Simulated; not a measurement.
# LaRe (CsCl-type structure)

The computed numbers are results of PBE, scalar-relativistic (no spin polarisation) in a plane-wave PAW code at 420 eV, 10×10×10 k-mesh, Gaussian smearing of 0.05 eV; PAW files: the program's generated set soft_2.

```cif
data_structure
_symmetry_space_group_name_H-M 'P 1'
_symmetry_Int_Tables_number 1
_cell_length_a 3.5836
_cell_length_b 3.5836
_cell_length_c 3.5836
_cell_angle_alpha 90.000
_cell_angle_beta 90.000
_cell_angle_gamma 90.000
_cell_volume 46.02
loop_
_atom_site_label
_atom_site_type_symbol
_atom_site_fract_x
_atom_site_fract_y
_atom_site_fract_z
_atom_site_occupancy
La1 La 0.00000 0.00000 0.00000 1
Re1 Re 0.50000 0.50000 0.50000 1
```

The start was a prototype's sites filled with these elements, not a measured cell.

The geometry was relaxed with PBE and stays fixed; the gap of the first row includes a band path, the others are on their meshes. A negative pressure means that the level wants a smaller cell.

| level | k-mesh | gap (eV) | P (GPa) | f electrons (Löwdin) | rough cost (core-min) |
| --- | --- | --- | --- | --- | --- |
| PBE | 10×10×10 | metal | 0.0 | 0.28 | – |

One more run on this cell gave a gap of zero (metallic), a pressure of -7.3 GPa. Which level was it?
A. r²SCAN (10×10×10, 500 eV)
B. PBEsol (10×10×10)
C. LDA (10×10×10)
D. PBE with spin–orbit coupling (10×10×10)

C.

One more run on this cell gave a gap of zero (metallic), a pressure of 1.3 GPa. Which level was it?
A. PBE with spin–orbit coupling (10×10×10)
B. PBEsol (10×10×10)
C. LDA (10×10×10)
D. r²SCAN (10×10×10, 500 eV)

A.

The levels offered and not asked for:
```csv
level,k-mesh,gap (eV),P (GPa),f electrons (Löwdin),rough cost (core-min)
PBEsol,10×10×10,metal,-4.9,0.27,0.05
r²SCAN,"10×10×10, 500 eV",metal,-0.8,0.26,0.15
```

**Why the levels differ.**

To first order a pressure P at this geometry moves the equilibrium volume by ΔV/V ≈ P/B0, with B0 = 94 GPa from PBE's equation of state: PBE with spin–orbit coupling 1.28/93.7 = +1.4 %, about 23.3 Å³/atom; r²SCAN −0.80/93.7 = −0.9 %, about 22.8 Å³/atom; PBEsol −4.91/93.7 = −5.2 %, about 21.8 Å³/atom; LDA −7.33/93.7 = −7.8 %, about 21.2 Å³/atom (from 23.01). These are estimates, not relaxations, and those over 6 % overshoot where the cell shrinks, since it stiffens.

The pressures rise from LDA over PBEsol to PBE. The gradient terms favour an uneven density and so weaken the binding; PBEsol's are smaller than PBE's, and LDA has none.

Pressures are a third of the stress tensor's trace; costs are rough, on shared cores (Arm Neoverse V2).
